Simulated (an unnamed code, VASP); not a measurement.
## Te2Mo in two plane-wave programs

Wanted: the spread between two codes on one cell, functional and k mesh. The structure shown is the end of the unnamed-code relaxation below.

Main program and level: unnamed code; plane waves, with VASP 6.6.1 beside it; PBE with D3(BJ).

### Step 1. The structure

The cell holds 12 atoms: 8 Te and 4 Mo. Cell: a = 3.498 Å, b = 3.498 Å, c = 39.566 Å, α = 90.0°, β = 90.0°, γ = 120.0°. Vacuum lies along c.

### Step 2. The unnamed code: relaxation, PBE with D3(BJ)

The unnamed code runs on its PAW soft_1 files.

This run makes the geometry at which the two programs are then compared.

input.yaml reads:

```yaml
crystal:
  lattice:
    - [3.5182, 0.0, 0.0]
    - [-1.7591, 3.04685058, 0.0]
    - [0.0, 0.0, 39.5655888]
  atoms:
    - { symbol: Te, position: [0.33333333, 0.66666667, 0.18955866] }
    - { symbol: Te, position: [0.33333333, 0.66666667, 0.28067796] }
    - { symbol: Te, position: [0.33333333, 0.66666667, 0.54273425] }
    - { symbol: Te, position: [0.66666667, 0.33333333, 0.36614645] }
    - { symbol: Te, position: [0.33333333, 0.66666667, 0.63385355] }
    - { symbol: Te, position: [0.66666667, 0.33333333, 0.45726575] }
    - { symbol: Te, position: [0.66666667, 0.33333333, 0.71932204] }
    - { symbol: Te, position: [0.66666667, 0.33333333, 0.81044134] }
    - { symbol: Mo, position: [0.66666667, 0.33333333, 0.23511831] }
    - { symbol: Mo, position: [0.33333333, 0.66666667, 0.4117061] }
    - { symbol: Mo, position: [0.66666667, 0.33333333, 0.5882939] }
    - { symbol: Mo, position: [0.33333333, 0.66666667, 0.76488169] }
kpoints:
  mp_grid: { grid: [11, 11, 1] }
scf:
  occupations: { method: fermi_dirac, width: 0.02 }
hamiltonian:
  xc: pbe
  pseudopotentials: { kind: paw, paw: { folder: soft_1 } }
  dispersion: d3bj
basis:
  ecutwfc: 600
output:
  forces: true
  stress: true
relax:
  f_tol: 0.005
  max_steps: 70
  cell: { stress_tol: 0.02, p_target: 0, fix: [c, alpha, beta, gamma] }
```

Launch:

```console
$ dft run input.yaml --threads 4 --pin off --max-ram 10240MiB --backend cpu --events-out ev --progress --plain --runs-dir out
```

Numbers of over 12 decimals in the logs are rounded to 6 here.

The program printed:

```text
Warning: crystal.symmetry: narrowed to the stabiliser of the fixed cell quantities (relax.cell.fix) — unitary ops 12 → 4. The narrowing is safe, since a smaller group never makes results wrong: the run goes on under it, on as many k-points as the starting group would need, or more. Excluded: 8 operations that would move a fixed cell quantity at a test strain (relax.cell.fix fixes c, alpha, beta, gamma). The cell can leave their symmetry as it relaxes.
Engine: dft, aarch64-unknown-linux-gnu
Pseudopotentials: kind: paw
Pseudopotential: Te, paw, valence charge 16, recommended cutoff 420 eV (normal), soft_1/Te.paw
Pseudopotential: Mo, paw, valence charge 14, recommended cutoff 420 eV (normal), soft_1/Mo.paw
Functional definition: PBE
  parameter kappa = 0.804
  parameter beta = 0.066725
  exchange = pbe_x(kappa = kappa, mu = beta*pi^2/3)
  correlation = pbe_c(beta = beta)
Crystal: 12 atoms, lattice volume = 424.121 Å³
Basis set: ecut = 600 eV, 13977 PW (Γ), exchange–correlation on 60×60×640 points (8 copies of the dense FFT grid, shifted against one another)
Bands: 111, of which v1, the nominal top of the filled ones, is band 92 counted from 1 (91 counted from 0)
Symmetry: 4 space group operations
k-points: 36 of 121
Non-local potential: Te, projectors of the file, l = 0: 2, l = 1: 2, l = 2: 2, l = 3: 1
Non-local potential: Mo, projectors of the file, l = 0: 3, l = 1: 2, l = 2: 2, l = 3: 1
PAW form: soft (Blöchl's): semilocal exchange-correlation on the pseudo side does not see the compensation charge
PAW one-centre angular grid: Te, 590 points (default); XC on 64 Gauss nodes
PAW one-centre angular grid: Mo, 590 points (default); XC on 64 Gauss nodes
Initial density: superposition of atomic densities (neutral atoms: chi_scale 0, normalization atom)
Initial wavefunctions: pseudopotential atomic-orbital guess
Functional: x = pbe(κ = 0.804, μ = 0.219515), c = pbe(β = 0.066725)
SCF iter   1: F=—  HF=-75676.211406 eV  |F-HF|=—  |Δ(HF+E_count)|=         —  Δρ=4.13e-2  dr2=9.69e0  ethr=3.10e-3  ⟨swp⟩=8.2  Hψ=16557  notcnv=0  defer=41
preconditioner: auto → Resta (q_TF=auto, 2.374 Å⁻¹)  ε∞=5.1  [insulator: Δε(μ)=0.804 eV  Ē_g=7.602 eV  σ=0.020 eV  W_gap=1.00  n_scr=118 (ndim 8)  ℏωp=15.3 eV  f_vac=0.293  D(μ)=0.00/eV (n_scr^D=0)  ε∞_Penn≈5.1  vacuum switching on, ρ_ref=4.2e-3 e/Å³]
SCF iter   2: F=—  HF=-75674.454183 eV  |F-HF|=—  |Δ(HF+E_count)|=    1.76e0  Δρ=1.76e-2  dr2=5.15e0  ethr=3.10e-3  ⟨swp⟩=3.0  Hψ=6847  notcnv=0  defer=423
SCF iter   3: F=—  HF=-75673.922096 eV  |F-HF|=—  |Δ(HF+E_count)|=   5.32e-1  Δρ=1.24e-2  dr2=7.66e-1  ethr=2.80e-3  ⟨swp⟩=2.3  Hψ=4775  notcnv=0  defer=423
SCF iter   4: F=—  HF=-75673.769343 eV  |F-HF|=—  |Δ(HF+E_count)|=   1.53e-1  Δρ=4.36e-3  dr2=1.10e-1  ethr=4.16e-4  ⟨swp⟩=2.1  Hψ=5560  notcnv=0  defer=421
SCF iter   5: F=—  HF=-75673.747457 eV  |F-HF|=—  |Δ(HF+E_count)|=   2.19e-2  Δρ=9.94e-4  dr2=9.31e-3  ethr=6.00e-5  ⟨swp⟩=2.8  Hψ=5071  notcnv=0  defer=421
SCF iter   6: F=—  HF=-75673.747212 eV  |F-HF|=—  |Δ(HF+E_count)|=   2.45e-4  Δρ=3.87e-4  dr2=8.57e-3  ethr=5.06e-6  ⟨swp⟩=3.1  Hψ=5401  notcnv=0  defer=421
SCF iter   7: F=—  HF=-75673.746823 eV  |F-HF|=—  |Δ(HF+E_count)|=   3.89e-4  Δρ=1.08e-4  dr2=2.05e-4  ethr=4.66e-6  ⟨swp⟩=2.4  Hψ=4545  notcnv=0  defer=421
SCF iter   8: F=—  HF=-75673.746875 eV  |F-HF|=—  |Δ(HF+E_count)|=   5.19e-5  Δρ=1.22e-4  dr2=3.63e-4  ethr=1.12e-7  ⟨swp⟩=2.9  Hψ=5267  notcnv=0  defer=421
SCF iter   9: F=—  HF=-75673.746852 eV  |F-HF|=—  |Δ(HF+E_count)|=   2.34e-5  Δρ=3.38e-5  dr2=1.53e-5  ethr=1.12e-7  ⟨swp⟩=2.0  Hψ=4525  notcnv=0  defer=421
SCF iter  10: F=—  HF=-75673.746355 eV  |F-HF|=—  |Δ(HF+E_count)|=   4.97e-4  Δρ=2.71e-5  dr2=1.50e-5  ethr=8.31e-9  ⟨swp⟩=2.1  Hψ=5075  notcnv=0  defer=421
SCF iter  11: F=—  HF=-75673.746353 eV  |F-HF|=—  |Δ(HF+E_count)|=   1.31e-6  Δρ=6.58e-6  dr2=3.78e-7  ethr=8.15e-9  ⟨swp⟩=2.0  Hψ=4449  notcnv=0  defer=421
SCF iter  12: F=—  HF=-75673.746353 eV  |F-HF|=—  |Δ(HF+E_count)|=   1.40e-7  Δρ=3.59e-6  dr2=1.73e-7  ethr=5.43e-11  ⟨swp⟩=5.0  Hψ=13466  notcnv=0
SCF iter  13: F=-75673.746353 eV  HF=-75673.746353 eV  |F-HF|=8.44e-10  |Δ(HF+E_count)|=   4.53e-9  Δρ=7.98e-7  dr2=5.01e-9  ethr=5.43e-11  ⟨swp⟩=4.1  Hψ=10467  notcnv=0
SCF 1 converged in 13 iterations: F = -75673.746353 eV  dr2 = 5.01e-9
  greatest PAW one-centre occupation: 0.999 electrons in one spin orbital (limit 2), on the Mo atom at site 11 (counted from 0), in its partial waves of l = 0
relax step   1: F+E_penalty+E_count = -75673.74635339 eV  Δ(F+E_penalty+E_count) = +0.000e0 eV  max|allowed force component| = 1.883e-1 eV/Å  Δτ_max = 0.0000 Å  P = -0.256 GPa  Ω = 424.121 Å³  fix = [c, alpha, beta, gamma]  reactions: c +0.123 GPa; alpha +0.000, beta -0.000, gamma +0.000 GPa/rad  (13 SCF iters, dr2 threshold 1.00e-7 eV, accepted)
[...]
relax step   7: F+E_penalty+E_count = -75673.78195403 eV  Δ(F+E_penalty+E_count) = -9.787e-5 eV  max|allowed force component| = 1.253e-2 eV/Å  Δτ_max = 0.0140 Å  P = +0.017 GPa  Ω = 419.365 Å³  energy of the carried Pulay correction = +8.922e-5 eV  fix = [c, alpha, beta, gamma]  reactions: c +0.018 GPa; alpha -0.000, beta +0.000, gamma +0.000 GPa/rad  (10 SCF iters, dr2 threshold 4.95e-9 eV, accepted)
[...]
relax step   8: F+E_penalty+E_count = -75673.78198646 eV  Δ(F+E_penalty+E_count) = -3.243e-5 eV  max|allowed force component| = 3.977e-4 eV/Å  Δτ_max = 0.0041 Å  P = -0.006 GPa  Ω = 419.369 Å³  energy of the carried Pulay correction = +8.916e-5 eV  fix = [c, alpha, beta, gamma]  reactions: c -0.018 GPa; alpha -0.000, beta +0.000, gamma -0.000 GPa/rad  (8 SCF iters, dr2 threshold 9.81e-9 eV, accepted)
[...]
relax step   9: F+E_penalty+E_count = -75673.78189812 eV  Δ(F+E_penalty+E_count) = +8.834e-5 eV  max|allowed force component| = 3.901e-4 eV/Å  Δτ_max = 0.0000 Å  P = -0.006 GPa  Ω = 419.369 Å³  fix = [c, alpha, beta, gamma]  reactions: c -0.017 GPa; alpha -0.000, beta +0.000, gamma -0.000 GPa/rad  stress off target by 3.48e-4 GPa on what of the cell is left free  SCF on the basis re-selected at this cell (its energy is not comparable with the rows above)  (8 SCF iters)
basis re-selected at this cell: Δ(F+E_penalty+E_count) = +8.834e-5 eV, ΔP = +0.000 GPa vs the last step (what re-selecting the basis moved, of the pressure what is left beyond the Pulay correction that the steps carried, after the strain that the cell walked since its last selection, with what the two solves' SCF thresholds leave and, on support functions, any second-order correction that the steps lacked; it is no m [...]
dispersion: the relaxed geometry stands within reach of a switch of an atom's C6, across which e_disp changes (each atom's share, over what another start of this relaxation can change, counted as every distance, over a cell that relax.cell.fix or crystal.periodic holds in part: site 8 (Mo), some 0.20 eV, crossed with farther neighbours; site 9 (Mo), some 0.22 eV, crossed with farther neighbours; site 10 (Mo), some 0.22 eV, crossed with farther neighbours; site 11 (Mo), some 0.20 eV, crossed with farther neighbours; some 0.82 eV in sum): a start on the other side of the switch can end at another minimum, lower or higher, and the walk did not compare the two: [rest of the remark cut]
SCF converged after 8 iterations
Free energy (F): -75673.781898 eV
Harris-Foulkes:  -75673.781898 eV  (|F-HF|=7.28e-11)
Internal energy: -75673.781898 eV  (E = F + TS)
E sigma→0 (E₀):  -75673.781898 eV
Fermi energy:    7.949958 eV
--- Per-component energies (eV) ---
  E_band       = -3191.553398
  E_kinetic    = 3074.969086
  E_local      = -206323.583209  (includes V_loc(G=0)·N_el)
  E_nonlocal   = 1130.171583
  E_hartree    = 102220.540816
  E_xc         = -1686.095727
  E_vxc        = -1696.758293  (∫ρ·V_xc dr)
  E_paw        = -50224.538180  (= ΣΔE_a)
  E_vpaw       = -3817.434413  (= ΣTr[D̂ρ^β])
  E_aug_tail   = 0.000109  (compensation charges beyond the density's cutoff)
  E_ewald      = 76140.926014
  E_disp       = -6.172390  (pairwise vdW)
  E_smearing   = -0.000000  (= −TS)
  E_closure    = -0.000000  (closes the sum)
  Σ components = -75673.781898   (vs F -75673.781898, Δ=0.00e0)
--- Forces (eV/Å), atoms counted from 1 ---
  atom   1  Te     0.00000001    -0.00000001     0.00001102
  atom   2  Te     0.00000011    -0.00000006    -0.00026157
  atom   3  Te     0.00000016    -0.00000009     0.00039007
  atom   4  Te    -0.00000010     0.00000006     0.00030769
  atom   5  Te     0.00000010    -0.00000006    -0.00030769
  atom   6  Te    -0.00000016     0.00000009    -0.00039007
  atom   7  Te    -0.00000011     0.00000006     0.00026157
  atom   8  Te    -0.00000001     0.00000001    -0.00001102
  atom   9  Mo     0.00000004    -0.00000002     0.00016809
  atom  10  Mo    -0.00000010     0.00000006    -0.00006904
  atom  11  Mo     0.00000010    -0.00000006     0.00006904
  atom  12  Mo    -0.00000004     0.00000002    -0.00016809
  max |Σ_I F_I| component: 0.00e0 eV/Å
--- Stress (GPa, compression-positive) ---
       -0.000348       0.000000      -0.000000
        0.000000      -0.000347       0.000000
       -0.000000       0.000000      -0.017166
  P = ⅓ Tr σ = -0.0060 GPa (-0.060 kbar)
--- Relaxed structure (8 steps of the walk, 6 accepted, 1 SCFs on fresh bases) ---
  F+E_penalty+E_count = -75673.78189812 eV   max|allowed force component| = 3.901e-4 eV/Å   (the final SCF, on the basis selected at the relaxed cell)
  cell:  # Å, volume = 419.3686 Å³
    - [3.498435, 0, 0]
    - [-1.749218, 3.029734, 0]
    - [0, 0, 39.5655888]
  atoms:
    - { symbol: Te, position: [0.333333, 0.666667, 0.194330] }
    - { symbol: Te, position: [0.333333, 0.666667, 0.286220] }
    - { symbol: Te, position: [0.333333, 0.666667, 0.540653] }
    - { symbol: Te, position: [0.666667, 0.333333, 0.367528] }
    - { symbol: Te, position: [0.333333, 0.666667, 0.632472] }
    - { symbol: Te, position: [0.666667, 0.333333, 0.459347] }
    - { symbol: Te, position: [0.666667, 0.333333, 0.713780] }
    - { symbol: Te, position: [0.666667, 0.333333, 0.805670] }
    - { symbol: Mo, position: [0.666667, 0.333333, 0.240249] }
    - { symbol: Mo, position: [0.333333, 0.666667, 0.413436] }
    - { symbol: Mo, position: [0.666667, 0.333333, 0.586564] }
    - { symbol: Mo, position: [0.333333, 0.666667, 0.759751] }
```

Together with a second run for the bands and any earlier pass of the relaxation (not shown), it took 7.9 min on 4 threads of Arm Neoverse V1, shared host.

[end of part 1 of 2]

[Lines on the potential files, build, host, timing and source positions are cut from VASP's logs without a mark.]

[Logs are printed without paths, hosts, clocks, repeated set-up lines and the standing remarks that a program may print on its own settings, such as how far it seeks lower states.]

[Hosts, paths, dates, database ids (printed as entryN), source tags and the programs' standing remarks are cut or masked in the printed files.]

[VASP runs that did not converge can be left out without a line of their own.]
